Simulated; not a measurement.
All numbers below come from DFT PBE, scalar-relativistic, plane waves, PAW. Several structures of Zr2SeS2 were relaxed, and the powder pattern of one of them was computed from 10° to 70° in 2θ (λ = 1.5406 Å; lines under 1 % are left out).

Cu Kα1 powder pattern (kinematic, no thermal factors).
2θ (°) (relative intensity): 16.98 (14), 28.66 (43), 29.94 (11), 33.50 (43), 38.79 (100), 43.31 (6), 45.32 (4), 50.78 (32), 51.58 (9), 52.57 (7), 52.76 (12), 53.93 (3), 59.35 (5), 60.08 (2), 60.97 (7), 62.21 (7), 65.69 (20), 68.90 (9), 69.90 (2)

Question: Which structure gives it?
A. Space group P-6m2 (No. 187), hexagonal, a = 3.593 Å, c = 10.437 Å. Zr is surrounded by 3 S at 2.53 Å and 3 Se at 2.83 Å; around Se lie 6 Zr at 2.83 Å, 2 S at 3.37 Å and 6 Se at 3.59 Å; S is surrounded by 3 Zr at 2.53 Å and 1 Se at 3.37 Å.
B. Space group P-3m1 (No. 164), trigonal, a = 4.358 Å, c = 6.441 Å. Zr has 4 S at 2.53–2.54 Å and 3 Se at 3.10 Å; Se is surrounded by 6 Zr at 3.10 Å and 6 S at 3.27 Å; S has 4 Zr at 2.53–2.54 Å and 3 Se at 3.27 Å.
C. Space group I4/mmm (No. 139), tetragonal, a = 4.673 Å, c = 9.695 Å. Zr is surrounded by 4 S at 2.53 Å, 4 Zr at 3.30 Å and 4 Se at 3.37 Å; Se has 8 Zr at 3.37 Å, 2 S at 3.39 Å and 8 S at 3.61 Å; around S lie 4 Zr at 2.53 Å, 1 S at 2.91 Å, 1 Se at 3.39 Å and 4 Se at 3.61 Å.

Answer: A. Its strongest line, at 2θ = 38.79°, has d = λ/(2 sin θ) = 2.319 Å and is the (1 0 3) reflection of the conventional P-6m2 cell with a = 3.593 Å, c = 10.437 Å. The others have their strongest lines at 27.4° (B); 32.8° (C).

The cells needn't be stable.
